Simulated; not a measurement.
LiBr (Fm-3m): G0W0 and the choice of datasets

```yaml
crystal:
  lattice:
    - [0.00000, 2.72000, 2.72000]
    - [2.72000, 0.00000, 2.72000]
    - [2.72000, 2.72000, 0.00000]
  atoms:
    - { symbol: Li, position: [0.00000, 0.00000, 0.00000] }
    - { symbol: Br, position: [0.50000, 0.50000, 0.50000] }
```

Held fixed:

```json
{
  "orbitals": "PBE",
  "k mesh": "4×4×4",
  "empty bands": "259",
  "response cutoff": "200 eV",
  "frequencies": "contour deformation",
  "q → 0 term": "analytic weight of Carrier, Rohra and Görling",
  "band sums": "cut at the band count",
  "spin-orbit coupling": "off"
}
```

The gap is read direct at Γ, linearised, between the Kohn-Sham band edges among the points solved. The direct gap is read between the top filled and lowest empty Kohn-Sham band at Γ. ε∞ is the electronic dielectric constant on this mesh.

Task: Taking all-electron, 3300 eV as the reference, which of the others (hand-made PAW, accurate, 800 eV; hand-made PAW, 780 eV; JTH PAW, 700 eV; soft PAW (1st gen.), 420 eV; norm-conserving, 1034 eV; all-electron, no relativity, 3300 eV) gives the gap farthest from it?

Result: Farthest from all-electron, 3300 eV in the G0W0 gap: all-electron, no relativity, 3300 eV (+0.38 eV). The nearest differs by 0.006 eV.

```csv
"datasets, wave cutoff",KS gap (eV),G0W0 gap (eV),direct at Γ (eV),ε∞
"all-electron, 3300 eV",5.08,7.34,7.34,3.4
"hand-made PAW, accurate, 800 eV",5.08,7.35,7.35,3.4
"hand-made PAW, 780 eV",5.08,7.35,7.35,3.4
"JTH PAW, 700 eV",5.07,7.34,7.34,3.4
"soft PAW (1st gen.), 420 eV",5.09,7.35,7.35,3.4
"norm-conserving, 1034 eV",5.08,7.30,7.30,3.4
"all-electron, no relativity, 3300 eV",5.44,7.71,7.71,3.3
```

The cell is a model at fixed atoms and needn't be the relaxed known crystal. Soft PAW datasets can miss an all-electron G0W0 gap by more than 5 %. With norm-conserving pseudopotentials the core–valence exchange is only approximate, which can shift gaps by tenths of an eV and RPA lattice constants by most of a per cent. The mesh is coarse, so these are values at the stated settings, not converged ones. Band sums or response are cut, so the gap isn't at its basis limit.
